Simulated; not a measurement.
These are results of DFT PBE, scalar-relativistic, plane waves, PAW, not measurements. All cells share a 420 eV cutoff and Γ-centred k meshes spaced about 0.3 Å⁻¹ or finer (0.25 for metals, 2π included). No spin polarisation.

A search over trial structures of Ga₄TeO gave this relaxed cell.

```xyz
6
Lattice="5.1410 0.0000 0.5806 0.0000 4.4077 0.0000 -0.4632 0.0000 6.1135" Properties=species:S:1:pos:R:3 pbc="T T T"
Ga    2.0272    0.0000    4.7389
Ga    1.1679    2.2039    1.9036
Ga    3.5099    2.2039    4.7905
Ga    2.6505    0.0000    1.9552
Te    0.0000    0.0000    0.0000
O    -0.2316    2.2039    3.0567
```

Wave vectors count in units of this cell's reciprocal vectors.

Question: Does it survive phonon and random-displacement tests?

Answer: No. The phonons on a 1×2×1 q mesh of the computed 6-atom cell go imaginary, to 49i cm⁻¹ at q = (0.00, 0.00, 0.00). (Phonon run: 6×8×6 k mesh, Gaussian smearing of 0.10 eV.) With atoms moved at random and symmetry off, it falls by 116 meV/atom into P1 (No. 1). Conventional cell: a = 4.562 Å, b = 4.864 Å, c = 6.526 Å, α = 80.6°, β = 78.4°, γ = 81.2°. Ga on its first site has 2 Ga at 2.49–2.50 Å, 1 Ga at 2.67 Å and 1 Te at 2.77 Å; Ga on its second site is surrounded by 1 O at 1.92 Å, 2 Ga at 2.67–2.73 Å and 1 Te at 3.02 Å; around Te lie 5 Ga at 2.77–3.18 Å; O has 3 Ga at 1.92–1.98 Å; 2 more sites not described.

Space group P1 (No. 1). a = 4.562 Å, b = 4.864 Å, c = 6.526 Å, α = 80.62°, β = 78.44°, γ = 81.23°
| atom | site | symmetry | x | y | z |
| --- | --- | --- | --- | --- | --- |
| Ga | 1a | 1 | 0.0614 | 0.4609 | 0.7231 |
| Ga | 1a | 1 | 0.3569 | 0.2688 | 0.3684 |
| Ga | 1a | 1 | 0.5284 | 0.6730 | 0.7127 |
| Ga | 1a | 1 | 0.7439 | 0.6639 | 0.2325 |
| Te | 1a | 1 | 0.2094 | 0.0092 | 0.0169 |
| O | 1a | 1 | 0.6000 | 0.9242 | 0.4464 |

Spin–orbit coupling, which can matter for Te, is left out. Phonons of metals hang on the k mesh and the smearing.

Wall times, where recorded: PBE cell relaxation (2 runs, 6 atoms), 67 s to 2.9 min each on 4 threads; PBE phonon run, 12 min on 3 threads. They ran on Arm Neoverse V2. Launch command of the longest: `dft run input.yaml --threads 3 --pin off --max-ram 7680MiB --backend cpu --events-out ev --progress --plain --runs-dir out`. This isn't a like-for-like benchmark. The hosts were shared, so the times are rough. The program was a development build.
